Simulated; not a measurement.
Computed with an electronic-structure code, DFT PBE, scalar-relativistic, plane waves, PAW. All cells share a 420 eV cutoff and Γ-centred k meshes spaced at most about 0.3 Å⁻¹ (2π included). No spin polarisation.

Temperature and zero-point effects are left out.

Compare these two cells of BeCd2Te3, each relaxed at this level.

A.

```
CELL_PARAMETERS angstrom
6.65452 -3.84828 0.00000
6.65452 3.84828 0.00000
0.00000 0.00000 7.24939
ATOMIC_POSITIONS crystal
Be 0.15316 0.84684 0.49627
Be 0.84684 0.15316 0.99627
Cd 0.83066 0.49005 0.50036
Cd 0.50995 0.16934 0.50036
Cd 0.49005 0.83066 0.00036
Cd 0.16934 0.50995 0.00036
Te 0.16352 0.53732 0.39329
Te 0.46268 0.83648 0.39329
Te 0.86777 0.13223 0.34142
Te 0.53732 0.16352 0.89329
Te 0.83648 0.46268 0.89329
Te 0.13223 0.86777 0.84142
```

B.

```
CELL_PARAMETERS angstrom
-2.20049 6.64689 3.18977
2.20049 -6.64689 3.18977
2.20049 6.64689 -3.18977
ATOMIC_POSITIONS crystal
Be 0.00391 0.00391 0.00000
Cd 0.66256 0.00222 0.66035
Cd 0.34187 0.00222 0.33965
Te 0.06950 0.22116 0.84834
Te 0.37282 0.22116 0.15166
Te 0.79933 0.29933 0.50000
```

**Question.** Which is lower in energy, and by how much?

**Answer.** A is lower, by 14 meV/atom. A has Be and Cd ordered on wurtzite sites, space group Cmc2_1 (No. 36), 30.9 Å³/atom and a gap of 1.31 eV on its mesh; B has Be and Cd ordered on zinc blende sites, space group Imm2 (No. 44), 31.1 Å³/atom and a gap of 1.13 eV. In A, Be has 4 Te at 2.46–2.51 Å; Cd is surrounded by 4 Te at 2.86–2.87 Å; Te on a site of symmetry 1 is surrounded by 1 Be at 2.46 Å and 3 Cd at 2.86–2.87 Å; 1 more site not described. In B, Be has 4 Te at 2.45–2.56 Å; Cd has 4 Te at 2.84–2.86 Å; around Te on a site of symmetry m lie 1 Be at 2.45 Å and 3 Cd at 2.84–2.86 Å; 1 more site not described. Both come from invented guesses.

These runs have no spin–orbit coupling, which can matter for Te. Kohn–Sham gaps at this level usually fall short of measured ones. The missing spin–orbit coupling can work the other way here. Cells relaxed within their symmetry can be saddle points.
